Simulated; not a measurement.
## Formation energy of ZrCu

```
CELL_PARAMETERS angstrom
3.19274 0.00000 -0.03713
0.00000 4.08114 0.00000
-1.54800 0.00000 5.20856
ATOMIC_POSITIONS crystal
Zr 0.34805 0.75000 0.19695
Zr 0.65195 0.25000 0.80305
Cu 0.07030 0.75000 0.64012
Cu 0.92970 0.25000 0.35988
```

The cell comes from a relaxation on PAW files under the same functional, begun from a database entry that needn't be the ground state.

Computed with an electronic-structure code; functional PBEsol, scalar-relativistic. Settings: a Γ-centred 12×9×7 k mesh, Fermi–Dirac smearing of 0.05 eV, no spin polarisation. Methods: LAPW: all electrons, basis error target 0.5 meV/atom; PAW: frozen-core files, cutoff 420 eV; crystal datasets: all electrons, by PAW datasets that the program makes for each cell.

The elements are taken as Cu fcc, Zr hcp, each relaxed on PAW files under the same functional and computed by the same method as the compound; zero-point and thermal terms are left out.

The PAW files were made under PBE.

(1) What is the formation energy by LAPW, and how far do the other methods lie from it?

(2) Give the LAPW value for one formula unit in kJ/mol.

Results:

(1) -0.145 eV/atom; PAW +0.2 meV/atom; crystal datasets 0.0 meV/atom. The compound is bound against these elements; other compounds of the system weren't compared.

(2) -0.145 eV/atom × 2 atoms × 96.485 kJ/(mol·eV) = -28.0 kJ/mol, at zero temperature and without zero-point motion.

Time and hardware: 3 timed runs behind this (inputs of 4 atoms) took 20 s to 4.3 min of wall time each, on one thread of Intel Xeon Platinum 8488C (Sapphire Rapids). Launch command: `dft run input.yaml --threads 1 --pin off --max-ram 3072MiB --backend cpu --events-out ev --progress --plain --runs-dir out`. The hosts were shared, so the times are rough. The program was a development build.
